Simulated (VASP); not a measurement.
# NaH: relaxation of the cell

NaH, Fm-3m (no. 225), 2 atoms in the cell. PBE; PAW potentials Na_sv_GW, H_GW (PBE set).

What the run is for: choice of potentials; Relaxation passes: 2.

## Input

INCAR.step1:
```
SYSTEM = NaH
GGA      = PE             ! functional
ISMEAR   = 0              ! smearing method
SIGMA    = 0.03           ! smearing width, eV
LWAVE    = .False.        ! write WAVECAR
LCHARG   = .False.        ! write CHGCAR
NSW      = 60             ! ionic steps
PREC     = Accurate       ! precision mode
LASPH    = .True.         ! aspherical terms in the spheres
LREAL    = .False.        ! projectors in reciprocal space
ALGO     = Normal         ! electronic algorithm
EDIFF    = 1E-7           ! SCF threshold, eV
NELM     = 120            ! most SCF steps
GGA_COMPAT= .False.      
IBRION   = 2              ! ionic algorithm
ISIF     = 3              ! what is computed and relaxed
EDIFFG   = -0.005         ! ionic threshold
NELMIN   = 4            
ENCUT    = 570            ! plane-wave cutoff, eV
EFERMI   = MIDGAP        
```

INCAR.step3, as INCAR.step1 but for:
```
- NSW = 60
- IBRION = 2
- ISIF = 3
- EDIFFG = -0.005
- NELMIN = 4
+ ISIF = 2
```

KPOINTS:
```
k-points
0
Gamma
  8 8 8
```

POSCAR.step1:
```
NaH
1.0
    0.0000000000      2.4400000000      2.4400000000
    2.4400000000      0.0000000000      2.4400000000
    2.4400000000      2.4400000000      0.0000000000
Na H
1 1
Direct
    0.0000000000      0.0000000000      0.0000000000
    0.5000000000      0.5000000000      0.5000000000
```

Commands (each step's output is kept before the next begins):
```
cat potpaw_PBE.64/Na_sv_GW/POTCAR potpaw_PBE.64/H_GW/POTCAR > POTCAR
cp INCAR.step1 INCAR
cp POSCAR.step1 POSCAR
mpirun -np 1 vasp_std > vasp.out
cp CONTCAR POSCAR
mpirun -np 1 vasp_std > vasp.out
cp CONTCAR POSCAR
cp INCAR.step3 INCAR
mpirun -np 1 vasp_std > vasp.out
```

## Result

- Volume (A^3): 27.393
- Pressure left (GPa): -0.05
- Ionic steps: 6
- SCF steps in all: 67

Ionic steps (each pass sets up its plane waves anew for its first cell):

| Pass | Step | Energy (eV) | Volume (A^3/atom) | Pressure (GPa) | SCF steps |
|---|---|---|---|---|---|
| 1 | 1 | -7.17216 | 14.5268 | -1.38 | 13 |
| 1 | 2 | -7.17604 | 14.2651 | -1.01 | 7 |
| 1 | 3 | -7.17949 | 13.6090 | 0.19 | 9 |
| 1 | 4 | -7.17961 | 13.7084 | 0.01 | 7 |
| 2 | 5 | -7.17159 | 13.7084 | -0.07 | 13 |
| 2 | 6 | -7.17160 | 13.6967 | -0.06 | 5 |

The volume after each pass is 13.7084, 13.6967 A^3/atom.

VASP 6.6.1 took 28 s on 1 core (Intel Xeon 6975P-C (Granite Rapids)), a shared host.
